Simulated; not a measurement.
# Cu, A15: geometry optimisation

These are results of an electronic-structure code, DFT, r2SCAN, plane waves (500 eV) with PAW, scalar-relativistic, not measurements. (PAW data from PBE, frozen cores regenerated.)

k-point mesh 6×6×6, Fermi-Dirac smearing 0.1 eV, no spin polarisation. Cell and atoms relax.

Starting structure:

```yaml
crystal:
  lattice:
    - [4.5545641985, 0.0, 0.0]
    - [0.0, 4.5545641985, 0.0]
    - [0.0, 0.0, 4.5545641985]
  atoms:
    - { symbol: Cu, position: [0.0, 0.0, 0.0] }
    - { symbol: Cu, position: [0.5, 0.5, 0.5] }
    - { symbol: Cu, position: [0.25, 0.0, 0.5] }
    - { symbol: Cu, position: [0.75, 0.0, 0.5] }
    - { symbol: Cu, position: [0.5, 0.25, 0.0] }
    - { symbol: Cu, position: [0.5, 0.75, 0.0] }
    - { symbol: Cu, position: [0.0, 0.5, 0.25] }
    - { symbol: Cu, position: [0.0, 0.5, 0.75] }
hamiltonian:
  xc: r2scan
  pseudopotentials:
    kind: paw
    paw:
      Cu: "pseudopotentials/Cu.paw"
basis:
  ecutwfc: 500
  fft_grid_basis: typed
kpoints:
  mp_grid: { grid: [6, 6, 6], shift: [0, 0, 0] }
magnetization:
  spin_polarized: false
scf:
  occupations: { method: fermi_dirac, width: 0.1 }
relax:
  max_steps: 60
  f_tol: 0.01
  cell: {}
```

Question: The pressure at the start is -0.9 GPa. By how much does the volume change?

Answer: From 11.81 to 11.74 Å³ per atom, -0.6 %. The final cell has a = 4.545 Å.

Question: How much energy does the relaxation gain?

Answer: 0.2 meV per atom.

Time and hardware: the r2SCAN relaxation behind this (8 atoms in its input) took 75 s (wall time) on 2 threads (processor not recorded). The program was a development build.
